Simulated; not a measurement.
**Sc2S3O12: 33S NMR of the central transition**

Cell: a COD entry whose atoms were relaxed with PBE, the cell held.

Space group R-3c:H (No. 167); a = 8.7071, c = 22.4700 Å, γ = 120.00°.

```csv
site,Wyckoff,site symmetry,x,y,z
Sc,12c,3.,0.0000,0.0000,0.6424
S,18e,.2,0.0441,0.6667,0.9167
O11,36f,1,0.8665,0.5067,0.9201
O23,36f,1,0.7987,0.9841,0.1958
```

One atom of each set is listed; the run and its k-mesh use a cell of 34 atoms with edges of 9.02, 9.02, 9.02 Å.

Computed with an electronic-structure code: DFT, r2SCAN, plane waves and PAW, scalar-relativistic, 500 eV cutoff, Γ-centred 4×4×4 k-points, Fermi–Dirac smearing 0.02 eV.

33S has I = 3/2 and Q = -69.40 mb (Pyykkö 2018); at 23.5 T its Larmor frequency is ν₀ = 76.9 MHz. Only the quadrupole interaction is simulated: positions count from each site's isotropic chemical shift, and J coupling is left out, as are shift anisotropy and dipolar coupling, which fast spinning averages.

Q: What does the 33S spectrum (fast magic-angle spinning) show for each site?

A: 

```tsv
site	first shell	C_Q (MHz)	η	P_Q (MHz)	δ_QIS (ppm)	breadth (kHz)
S	4 O at 1.48 Å	-1.73	0.38	1.77	-13.3	2.36
```

δ_QIS = −(ν_Q²/30ν₀²)[I(I+1) − 3/4](1 + η²/3) × 10⁶ ppm with ν_Q = 3|C_Q|/[2I(2I−1)]; it falls as 1/B₀² in ppm, and the breadth as 1/B₀ in kHz.

The largest force is 0.7 eV/Å, so the atoms aren't at the calculated equilibrium and relaxing them would move these values.

The run took 2.9 min of wall time (2.9 min of CPU time) and 2.7 GiB at its peak, on 1 thread of Intel Xeon Platinum 8488C (Sapphire Rapids) (x86_64; 64 cores open to the job, memory cap 3.0 GiB, no GPU), a shared host with a load of 0.5 a core.
